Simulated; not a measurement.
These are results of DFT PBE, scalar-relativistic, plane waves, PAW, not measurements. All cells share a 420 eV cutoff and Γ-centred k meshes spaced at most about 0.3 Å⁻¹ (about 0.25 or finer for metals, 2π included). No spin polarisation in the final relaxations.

Temperature and zero-point effects are left out.

Compare these two cells of Nb₂MoS₆, each relaxed at this level.

A.

```
CELL_PARAMETERS angstrom
2.92006 -5.02886 0.00000
2.92006 5.02886 0.00000
-2.10857 0.00000 6.76678
ATOMIC_POSITIONS crystal
Nb 0.69752 0.36412 0.00277
Nb 0.36412 0.69752 0.00277
Mo 0.94488 0.94488 0.99235
S 0.92608 0.59098 0.76402
S 0.59098 0.92608 0.76402
S 0.24972 0.24972 0.79837
S 0.39879 0.08000 0.21640
S 0.08000 0.39879 0.21640
S 0.74794 0.74794 0.24268
```

B.

```
CELL_PARAMETERS angstrom
2.87176 -4.97381 0.00000
2.87176 4.97381 0.00000
-1.91596 0.00000 6.76615
ATOMIC_POSITIONS crystal
Nb 0.66670 0.33330 0.00000
Nb 0.33330 0.66670 0.00000
Mo 0.00000 0.00000 0.00000
S 0.92332 0.59376 0.77020
S 0.59376 0.92332 0.77020
S 0.25290 0.25290 0.77027
S 0.40624 0.07668 0.22980
S 0.07668 0.40624 0.22980
S 0.74710 0.74710 0.22973
```

Question: Which form is favoured at zero pressure, and by what margin per atom?

Answer: A is lower, by 10 meV/atom. The two are nearly one structure: a small distortion parts them. A has space group Cm (No. 8), 22.1 Å³/atom and no gap on its mesh; B has space group C2/m (No. 12), 21.5 Å³/atom and no gap. In A, around Nb lie 6 S at 2.40–2.59 Å, 1 Mo at 2.96 Å, 3 Nb at 3.35–3.37 Å and 1 Mo at 3.39 Å; around Mo lie 3 S at 2.37–2.38 Å, 3 S at 2.53–2.55 Å, 2 Nb at 2.96 Å and 2 Nb at 3.39 Å; S on a site of symmetry 1 has 1 Mo at 2.37 Å and 2 Nb at 2.44–2.56 Å; 3 more sites not described. In B, Nb has 6 S at 2.47 Å, 3 Mo at 3.32 Å and 3 Nb at 3.32 Å; Mo has 6 S at 2.45 Å and 6 Nb at 3.32 Å; around S on a site of symmetry 1 lie 1 Mo at 2.45 Å and 2 Nb at 2.47 Å; 1 more site not described. Both come from invented guesses.

For metals, differences of a few meV/atom aren't resolved. Weakly bound directions are ill-defined at this level, which has no dispersion term (Cm, C2/m), and this can change margins and order among such cells. Cells relaxed within their symmetry can be saddle points. The Cm cell of Nb2MoS6 came from shaking the C2/m one.

Timing: of two of the runs behind this (PBE cell relaxation; inputs of 9 atoms), the shorter needed 2.4 min of wall time and the longer 2.7 min, on 4 threads of Intel Xeon at 2.7 GHz. Launch command: `dft run input.yaml --threads 4 --pin off --max-ram 8192MiB --backend cpu --events-out ev --progress --plain --runs-dir out`. The hosts were shared, so the times are rough. The program was a development build.
